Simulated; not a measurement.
TiAs:

```
Ti As
1.0
     3.19461    0.00000    0.00000
     0.00000    3.19461    0.00000
     0.00000    0.00000    3.19461
Ti As
1 1
Direct
  0.50000 0.50000 0.50000
  0.00000 0.00000 0.00000
```

The cell was built by a generator and needn't be a form met in nature.

- Program: an electronic-structure code
- Task: single point
- Functional: PBE
- Potentials or basis: built-in PAW
- Cutoff: 420 eV (not typed: the program's choice for these potentials)
- k mesh: 8 × 8 × 8
- Occupations: fermi-dirac, width 0.05 eV
- Spin: no spin polarisation

On this cell: pressure -0.2 GPa; largest force zero by symmetry; band gap on the k mesh none (metal or under the smearing width).

The same run follows on a disturbed copy (atoms moved at random, drawn with an rms of 0.05 Å):

```
Ti As
1.0
     3.19461    0.00000    0.00000
     0.00000    3.19461    0.00000
     0.00000    0.00000    3.19461
Ti As
1 1
Direct
  0.51065 0.49556 0.50964
  0.99830 0.98785 0.99490
```

Problem. What changes?

Solution. The energy (extrapolated to zero smearing) moves by +3.5 meV/atom; pressure 0.1 GPa; largest force 0.214 eV/Å; band gap on the k mesh none (metal or under the smearing width).

Forces in eV/Å, atoms in the order of the input:
```
Ti  -0.128 -0.080 -0.152
As   0.128  0.080  0.152
```

Stress tensor (GPa, compression positive):
```
0.04 0.11 0.22
0.11 0.12 0.14
0.22 0.14 0.00
```

Timing: of two timed runs behind this (PBE single point; inputs of 2 atoms), the shorter took 0.94 s of wall time and the longer 7 s, on one thread of Intel Xeon at 2.3 GHz. Launch command: `dft run input.yaml --threads 1 --pin off --max-ram 3584MiB --backend cpu --events-out ev --progress --plain --runs-dir out`. The hosts were shared with other jobs. The program was a development build.
